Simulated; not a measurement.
These are results of DFT PBE, scalar-relativistic, plane waves, PAW, and for the lanthanide a 4f-in-core norm-conserving potential, in the program, not measurements. Settings: cutoff 660 eV, Γ-centred meshes spaced at most about 0.3 Å⁻¹, and about 0.25 Å⁻¹ or finer for metals (2π included), Gaussian smearing. No spin polarisation.

Temperature and zero-point effects are left out.

Two relaxed structures of Pr3BeSb:

A.

```cif
data_structure
_symmetry_space_group_name_H-M 'Pm-3m'
_symmetry_Int_Tables_number 221
_cell_length_a 5.8934
_cell_length_b 5.8934
_cell_length_c 5.8934
_cell_angle_alpha 90.000
_cell_angle_beta 90.000
_cell_angle_gamma 90.000
_cell_volume 204.69
loop_
_atom_site_label
_atom_site_type_symbol
_atom_site_symmetry_multiplicity
_atom_site_Wyckoff_symbol
_atom_site_fract_x
_atom_site_fract_y
_atom_site_fract_z
_atom_site_occupancy
Pr1 Pr 3 c 0.00000 0.50000 0.50000 1
Be1 Be 1 a 0.00000 0.00000 0.00000 1
Sb1 Sb 1 b 0.50000 0.50000 0.50000 1
```

B.

```cif
data_structure
_symmetry_space_group_name_H-M 'P6_3/mmc'
_symmetry_Int_Tables_number 194
_cell_length_a 9.1545
_cell_length_b 9.1545
_cell_length_c 6.9633
_cell_angle_alpha 90.000
_cell_angle_beta 90.000
_cell_angle_gamma 120.000
_cell_volume 505.37
loop_
_atom_site_label
_atom_site_type_symbol
_atom_site_symmetry_multiplicity
_atom_site_Wyckoff_symbol
_atom_site_fract_x
_atom_site_fract_y
_atom_site_fract_z
_atom_site_occupancy
Pr1 Pr 6 h 0.85875 0.71749 0.25000 1
Be1 Be 2 a 0.00000 0.00000 0.00000 1
Sb1 Sb 2 d 0.33333 0.66667 0.75000 1
```

**Question.** Which is lower in energy, and by how much?

**Answer.** B is lower, by 85 meV/atom. A has the antiperovskite type, space group Pm-3m (No. 221), 40.9 Å³/atom and no gap on its mesh; B has space group P6_3/mmc (No. 194), 50.5 Å³/atom and no gap. Counting Be or Pr atoms around Sb (for each partner element, those within 1.25 times its shortest distance or 1.15 times the sum of covalent radii, where it is the nearest in units of that sum or under 1.3), A has Sb 6 and B has Sb 3. The lower one is the more open, so pressure narrows the difference. Even the lower one lies +0.41 eV/atom against the reference forms of the elements (uncorrected), so neither is stable at this level. In A, Pr is surrounded by 2 Sb at 2.95 Å, 4 Be at 4.17 Å and 8 Pr at 4.17 Å; Be is surrounded by 12 Pr at 4.17 Å; Sb is surrounded by 6 Pr at 2.95 Å. In B, Pr has 2 Be at 2.84 Å, 1 Sb at 3.05 Å, 2 Pr at 3.88 Å and 4 Pr at 4.14 Å; Be has 6 Pr at 2.84 Å and 2 Be at 3.48 Å; around Sb lie 3 Pr at 3.05 Å. Both come from invented guesses. The lowest form computed isn't among them: it has the antiperovskite type, space group Pm-3m (No. 221), 30.4 Å³/atom and lies 0.57 eV/atom below the best shown.

Spin–orbit coupling, which can matter for Sb, is left out. Cells relaxed within their symmetry can be saddle points. Some structure types and database cells were kept out of the candidates from the start, so a known form may be missing.

The lanthanide is trivalent by construction, without f bands, f moments or other valences.
